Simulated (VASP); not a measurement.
# CO, self-consistent run: which settings are enough?

CO, molecule in box, 2 atoms in the cell. PBEsol; PAW potentials C, O (PBE set). VASP 6.6.1. The cell is changed on purpose: last atom moved by 0.05 Å along z.

Wanted: energy within 10 meV/atom.

What the run is for: energy.

POSCAR:
```
CO
1.0
   10.0000000000      0.0000000000      0.0000000000
    0.0000000000     10.0000000000      0.0000000000
    0.0000000000      0.0000000000     10.0000000000
C O
1 1
Direct
    0.5492900000      0.4865900000      0.5281200000
    0.4533100000      0.5176100000      0.4836800000
```

The series start from Plane-wave cutoff (eV): 520; Precision mode (PREC): Accurate; Electronic threshold (eV): 1e-6; Bands in all (NBANDS): 15; Aspherical gradient terms in the spheres (LASPH): yes; Projection operators (LREAL): Auto, ROPT -0.00025; Electronic algorithm: ALGO=Normal; Placing of the Fermi level (EFERMI): EFERMI=MIDGAP; Use of symmetry (ISYM): defaults; Density mixing: defaults. Each series keeps the choices made before it, and each single choice may use up half of a tolerance.

## Plane-wave cutoff (eV)

| Plane-wave cutoff (eV) | Energy less reference (meV/atom) | SCF iterations | Time (s) |
|---|---|---|---|
| 400 | 3 | 22 | 29 |
| 460 | 7 | 22 | 28 |
| 520 | 7 | 22 | 48 |
| 600 | 4 | 22 | 40 |
| 720 (reference) | 0 | 22 | 63 |

## Precision mode (PREC)

| Precision mode (PREC) | Energy less reference (meV/atom) | SCF iterations | Time (s) |
|---|---|---|---|
| SingleN | -1 | 22 | 8.5 |
| Normal | 0 | 22 | 17 |
| Accurate (reference) | 0 | 22 | 40 |

## Electronic threshold (eV)

| Electronic threshold (eV) | Energy less reference (meV/atom) | SCF iterations | Time (s) |
|---|---|---|---|
| 0.001 | 3 | 12 | 4.5 |
| 0.0001 | 0 | 19 | 7.1 |
| 1e-5 | 0 | 21 | 6.7 |
| 1e-6 | 0 | 22 | 8.5 |
| 1e-7 | 0 | 24 | 8.4 |
| 1e-8 (reference) | 0 | 26 | 11 |

## Bands in all (NBANDS)

| Bands in all (NBANDS) | Energy less reference (meV/atom) | SCF iterations | Time (s) |
|---|---|---|---|
| 6 | 0 | 13 | 3.5 |
| 7 | 0 | 12 | 3.3 |
| 9 | 0 | 12 | 3.2 |
| 11 | 0 | 12 | 3.7 |
| 15 | 0 | 12 | 4.5 |
| 25 (reference) | 0 | 12 | 5.9 |

## Aspherical gradient terms in the spheres (LASPH)

| Aspherical gradient terms in the spheres (LASPH) | Energy less reference (meV/atom) | SCF iterations | Time (s) |
|---|---|---|---|
| yes | 0 | 13 | 3.5 |
| no | 9 | 13 | 2.9 |

## Projection operators (LREAL)

| Projection operators (LREAL) | Energy less reference (meV/atom) | SCF iterations | Time (s) |
|---|---|---|---|
| Auto, ROPT -0.005 | -1 | 13 | 3.0 |
| Auto, ROPT -0.002 | 1 | 13 | 3.4 |
| Auto, ROPT -0.001 | 0 | 13 | 3.1 |
| Auto, ROPT -0.0005 | -1 | 13 | 3.3 |
| Auto, ROPT -0.00025 | 0 | 13 | 3.5 |
| Auto, ROPT -0.0001 | 0 | 13 | 3.8 |
| False (reference) | 0 | 13 | 2.8 |

## Electronic algorithm

| Electronic algorithm | Energy less reference (meV/atom) | SCF iterations | Time (s) |
|---|---|---|---|
| ALGO=Normal | 0 | 13 | 3.0 |
| ALGO=Fast | 0 | 13 | 3.1 |
| ALGO=VeryFast | no result | 120 | 37 |
| ALGO=All ISEARCH=1 | -2 | 15 | 3.8 |
| ALGO=All ISEARCH=0 | -2 | 15 | 3.7 |
| ALGO=Damped TIME=0.4 | -2 | 20 | 3.9 |
| ALGO=Damped TIME=0.1 | -1 | 31 | 5.5 |

## Placing of the Fermi level (EFERMI)

| Placing of the Fermi level (EFERMI) | Energy less reference (meV/atom) | SCF iterations | Time (s) |
|---|---|---|---|
| EFERMI=MIDGAP | 0 | 13 | 3.0 |
| EFERMI=LEGACY | 0 | 13 | 2.8 |

## Use of symmetry (ISYM)

| Use of symmetry (ISYM) | Energy less reference (meV/atom) | SCF iterations | Time (s) |
|---|---|---|---|
| defaults | 0 | 13 | 3.0 |
| ISYM=1 | 0 | 13 | 2.9 |
| ISYM=0 | 0 | 13 | 2.8 |
| ISYM=-1 | 0 | 13 | 2.9 |

## Density mixing

| Density mixing | Energy less reference (meV/atom) | SCF iterations | Time (s) |
|---|---|---|---|
| defaults | 0 | 13 | 3.0 |
| AMIN=0.01 | 0 | 13 | 2.9 |
| AMIX=0.2 AMIN=0.01 | 0 | 13 | 3.0 |
| BMIX=3.0 AMIN=0.01 | 6 | 17 | 3.9 |
| AMIX=0.1 BMIX=0.0001 | -3 | 14 | 3.0 |
| AMIX=0.6 | -2 | 16 | 3.4 |
| AMIX=0.4 AMIN=0.6 IMIX=2 | -3 | 21 | 4.5 |
| MIXPRE=2 | 0 | 13 | 3.0 |

## Question

The rows run from the loosest to the tightest (no order: aspherical gradient terms in the spheres, electronic algorithm, placing of the Fermi level, use of symmetry, density mixing). For each series: choose the loosest value from which every tighter one stays within half of the tolerance; where there is no order, keep the first row unless others stay within half of the tolerance and take at least 30 % less time, and then take the fastest.

## Answer

- Plane-wave cutoff (eV): 600
- Precision mode (PREC): SingleN
- Electronic threshold (eV): 0.001
- Bands in all (NBANDS): 6
- Aspherical gradient terms in the spheres (LASPH): yes
- Projection operators (LREAL): Auto, ROPT -0.005
- Electronic algorithm: ALGO=Normal
- Placing of the Fermi level (EFERMI): EFERMI=MIDGAP
- Use of symmetry (ISYM): defaults
- Density mixing: defaults

- Density mixing: all of these runs have EDIFF = 0.001, as chosen above, so part of the differences may be unfinished self-consistency or another electronic state.

## All choices together

| Input | Energy less reference (meV/atom) | Time (s) |
|---|---|---|
| the program's defaults (naive) | 14 | 6.1 |
| chosen settings | 4 | 3.0 |
| reference settings throughout | 0 | 106 |

The tolerance is met.

## The input

INCAR:
```
SYSTEM = CO
GGA = PS
ISMEAR = 0
SIGMA = 0.03
LWAVE = .FALSE.
LCHARG = .FALSE.
ISIF = 0
PREC = SingleN
LASPH = .TRUE.
LREAL = Auto
ALGO = Normal
EDIFF = 0.001
NELM = 120
GGA_COMPAT = .FALSE.
ENCUT = 600
EFERMI = MIDGAP
NELMDL = -8
NBANDS = 6
ROPT = -0.005 -0.005
```

KPOINTS:
```
k-points
0
Gamma
  1 1 1
```

Commands:
```
cat potpaw_PBE.64/C/POTCAR potpaw_PBE.64/O/POTCAR > POTCAR
mpirun -np 1 vasp_gam > vasp.out
```

The chosen input took VASP 6.6.1 3.0 s on 1 core (Intel Xeon 6975P-C (Granite Rapids)), a shared host.

## An input that fails: too few bands

VASP's message: The number of bands is not sufficient to hold all electrons. I am sorry, but this calculation does not make sense. If you want to calculate only selected states, you need to set either EFERMI or EREF. EREF specifies around which energy states are supposed to be calculated. I found NBANDS = 4, NELECT = ….

Changes against the starting input:
```
- NELM = 120
- NBANDS = 15
+ NELM = 79
+ NBANDS = 4
```
